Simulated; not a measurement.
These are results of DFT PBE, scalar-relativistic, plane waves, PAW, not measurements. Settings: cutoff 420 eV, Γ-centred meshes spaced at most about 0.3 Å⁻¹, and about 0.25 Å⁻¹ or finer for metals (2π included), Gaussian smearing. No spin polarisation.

These are static total energies at zero pressure.

Question: Order these relaxed structures of Sn4AsSe by energy, lowest first, with the energy over the lowest of them.
A. Space group P4mm (No. 99), tetragonal, a = 4.251 Å, c = 9.004 Å. Sn on its first site has 1 As at 2.79 Å, 4 Se at 3.01 Å and 1 Sn at 3.24 Å; Sn on its second site has 1 Se at 2.86 Å, 4 As at 3.01 Å and 1 Sn at 3.10 Å; around As lie 1 Sn at 2.79 Å and 5 Sn at 2.98–3.01 Å; Se is surrounded by 6 Sn at 2.86–3.05 Å; 2 more sites not described.
B. Space group P4mm (No. 99), tetragonal, a = 4.318 Å, c = 8.674 Å. Around Sn on a site of symmetry 2mm lie 4 Sn at 3.05 Å, 2 As at 3.36 Å, 2 Sn at 3.61 Å, 2 Se at 3.62 Å and 2 Sn at 3.87 Å; Sn on a site of symmetry 4mm is surrounded by 1 As at 2.89 Å, 4 Se at 3.07 Å, 8 Sn at 3.87–3.99 Å and 4 Sn at 4.32 Å; As is surrounded by 1 Sn at 2.89 Å, 4 Sn at 3.07 Å and 4 Sn at 3.36 Å; around Se lie 1 Sn at 2.87 Å, 4 Sn at 3.07 Å and 4 Sn at 3.62 Å; 1 more site not described.
C. Space group Cmmm (No. 65), orthorhombic, a = 5.198 Å, b = 11.081 Å, c = 5.305 Å. Sn on its first site has 2 As at 3.06 Å, 2 Se at 3.10 Å, 1 Sn at 3.22 Å, 4 Sn at 3.48–3.50 Å, 4 Sn at 3.71 Å and 1 As at 3.93 Å; Sn on its second site is surrounded by 2 Se at 3.07 Å, 2 As at 3.12 Å, 5 Sn at 3.28–3.50 Å, 4 Sn at 3.71 Å and 1 Se at 3.90 Å; around As lie 8 Sn at 3.06–3.12 Å, 4 Se at 3.71 Å and 2 Sn at 3.93 Å; Se has 8 Sn at 3.07–3.10 Å, 4 As at 3.71 Å and 2 Sn at 3.90 Å.

Answer: A (0 meV/atom), B (73 meV/atom), C (102 meV/atom). Counting As or Se atoms around Sn (for each partner element, those within 1.25 times its shortest distance or 1.15 times the sum of covalent radii, where it is the nearest in units of that sum or under 1.3; the shortest distance is added where it exceeds 1.18 times the sum of covalent radii; a slash parts the counts of unlike sites): A has Sn 1/5; B has Sn 2 from 3.4 Å/5; C has Sn 4 from 3.1 Å. All come from invented guesses. The lowest form computed isn't among them: it has space group Pm (No. 6), 28.1 Å³/atom and lies 9 meV/atom below the best shown.

For metals, differences of a few meV/atom aren't resolved. In P4mm at 27.1 Å³/atom, P4mm at 27.0 Å³/atom, Cmmm an odd number of electrons in the primitive cell allows no gap without spin; a larger cell or a magnetic state could open one. Cells relaxed within their symmetry can be saddle points. Some types were kept out of the candidates beforehand, so the set may lack a known form.
